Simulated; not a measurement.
**Screening candidate structures of YbB6**

The calculation used DFT PBE, scalar-relativistic, plane waves, PAW. Each cell gets a short relaxation within its symmetry: 420 eV, a coarse mesh through Γ, smearing of 0.2 eV, at most 16 steps to 0.08 eV/Å and 0.8 GPa. No spin polarisation. Energies are free energies per atom, good to about 0.1 eV/atom between metallic cells, end volumes are rough, and groups of ends are read at 0.1 Å.

The candidates are structure types from databases with the species swapped and random cells on Wyckoff sites, with guessed sizes. Not shown: 1 further candidate, unfinished, in doubt or set aside.

| # | made from | sites | V start (Å³/atom) |
| --- | --- | --- | --- |
| 1 | SrB6 cell (Pm-3m) | Yb 1a; B 6f | 9.6 |
| 2 | random sites (P6/mmm) | Yb 1a; B 4h, 2e | 10.5 |
| 3 | random sites (P6/mmm) | Yb 1b; B 6l | 11.2 |
| 4 | random sites (P6mm) | Yb 1a; B 6e | 12.3 |
| 5 | random sites (P4/mmm) | Yb 1b; B 1d, 4i, 1a | 9.7 |
| 6 | random sites (Fmmm) | Yb 4b; B 16j, 8h | 10.8 |
| 7 | random sites (Im-3m) | Yb 2a; B 12d | 12.1 |
| 8 | random sites (P6/mmm) | Yb 1a; B 3g, 2d, 1b | 10.5 |
| 9 | random sites (R3m) | Yb 3a; B 18c | 10.2 |
| 10 | random sites (Fm-3m) | Yb 4b; B 24e | 12.3 |
| 11 | random sites (R-3) | Yb 3b; B 18f | 11.0 |
| 12 | random sites (R-3m) | Yb 3b; B 3a, 9e, 6c | 12.3 |
| 13 | random sites (Cmmm) | Yb 2b; B 4e, 8q | 9.5 |
| 14 | random sites (C2/m) | Yb 2b; B 4f, 4e, 2a, 2d | 9.6 |
| 15 | Ti6O cell (P-31m) | Yb 1a; B 6k | 11.4 |
| 16 | ReF6 cell (I4/mmm) | Yb 2a; B 4e, 8i | 13.3 |
| 17 | random sites (Cmmm) | Yb 2c; B 8p, 2a, 2d | 9.9 |
| 18 | random sites (R-3m) | Yb 3b; B 18h | 10.3 |
| 19 | random sites (P6/mmm) | Yb 1b; B 4h, 2d | 11.1 |
| 20 | random sites (P3m1) | Yb 1b; B 3d, 3d | 10.5 |
| 21 | random sites (P6/mmm) | Yb 1b; B 6k | 11.3 |
| 22 | random sites (P4) | Yb 1b; B 4d, 1a, 1b | 10.7 |
| 23 | random sites (P6/mmm) | Yb 1b; B 6j | 10.1 |
| 24 | random sites (P-4m2) | Yb 1d; B 4j, 2e | 11.2 |
| 25 | random sites (P6/mmm) | Yb 1b; B 6m | 11.6 |
| 26 | random sites (Im-3m) | Yb 2a; B 12e | 9.6 |
| 27 | CeB6 cell (Pm-3m) | Yb 1b; B 6e | 9.2 |
| 28 | random sites (C2/m) | Yb 2d; B 8j, 4h | 10.4 |
| 29 | SmC6 cell (P6/mmm) | Yb 1a; B 6k | 8.1 |
| 30 | random sites (F-43m) | Yb 4d; B 16e, 4a, 4c | 11.4 |
| 31 | random sites (P-6m2) | Yb 1e; B 6n | 10.7 |
| 32 | random sites (P-62m) | Yb 1a; B 6j | 11.9 |
| 33 | random sites (P-3) | Yb 1b; B 6g | 12.0 |
| 34 | random sites (I-4m2) | Yb 2d; B 8h, 4e | 9.5 |
| 35 | WCl6 cell (R-3) | Yb 3a; B 18f | 9.4 |
| 36 | random sites (Fm-3m) | Yb 4b; B 24d | 12.1 |

Question: Which candidates end lowest after the short relaxation, and how do the others rank?

Answer: The lowest end has space group Pm-3m (No. 221) and 10.0 Å³/atom; candidates 1 and 27 both fall into it. The lowest start before relaxing, candidate 1, is one of them.

```tsv
#	E start (eV/atom)	E end (eV/atom)	end group	V end (Å³/atom)	finished	same end as
27	0.04	0.00	Pm-3m	10.0	yes	-
1	0.02	0.00	Pm-3m	10.0	yes	27
7	0.82	0.44	Im-3m	9.0	yes	-
35	5.73	0.51	R-3	11.0	yes	-
11	1.60	0.51	R-3	11.0	yes	35
6	0.99	0.65	Fmmm	11.1	yes	-
3	3.90	0.65	P6/mmm	11.7	yes	-
4	1.69	0.65	P6/mmm	11.7	yes	3
28	1.95	0.75	C2/m	10.0	stopped early	-
13	2.03	0.76	Cmmm	10.0	stopped early	-
9	2.14	0.82	R-3m	13.5	yes	-
18	1.02	0.82	R-3m	9.2	yes	-
33	1.76	0.83	P-3m1	10.4	yes	-
23	1.81	0.84	P6/mmm	13.7	yes	-
29	3.91	0.85	P6/mmm	13.6	yes	23
32	7.97	0.87	P-62m	22.8	yes	-
25	4.08	0.87	P6/mmm	22.1	yes	-
15	4.03	0.89	P6/mmm	9.2	stopped early	-
22	2.23	0.90	P4mm	11.8	yes	-
24	5.25	0.90	P4/mmm	18.5	yes	-
34	1.12	0.97	I-4m2	9.5	yes	-
19	2.01	1.01	P6/mmm	12.9	yes	-
12	2.13	1.02	R-3m	10.0	yes	-
20	2.74	1.09	P-6m2	11.3	yes	-
31	3.12	1.11	P-6m2	10.7	yes	-
2	1.97	1.11	P6/mmm	9.9	yes	-
5	1.97	1.19	P4/mmm	8.7	yes	-
17	2.55	1.21	Cmmm	11.1	yes	-
10	1.84	1.53	Fm-3m	15.6	yes	-
8	3.41	1.58	P6/mmm	17.4	yes	-
36	2.02	1.82	Fm-3m	9.7	yes	-
21	5.05	1.95	P6/mmm	11.0	stopped early	-
14	2.48	2.14	Cmmm	9.8	stopped early	-
16	5.10	2.80	Im-3m	18.0	yes	-
26	4.51	2.81	Im-3m	18.3	yes	16
30	3.44	2.81	F-43m	17.1	yes	-
```

Energies count from the lowest end; groups are read at 0.1 Å. Cells stopped early, at the step cap or the time limit, are upper bounds. Ends are matched loosely, so a merged end can be a slightly distorted copy, and ends listed apart can be strained forms of one structure.

The 4f shell of Yb is treated without a Hubbard U. The runs shown took about 51 CPU minutes on Arm Neoverse N1, a shared host. Some structure types and database cells were kept out of the candidates from the start, so a known form may be missing.
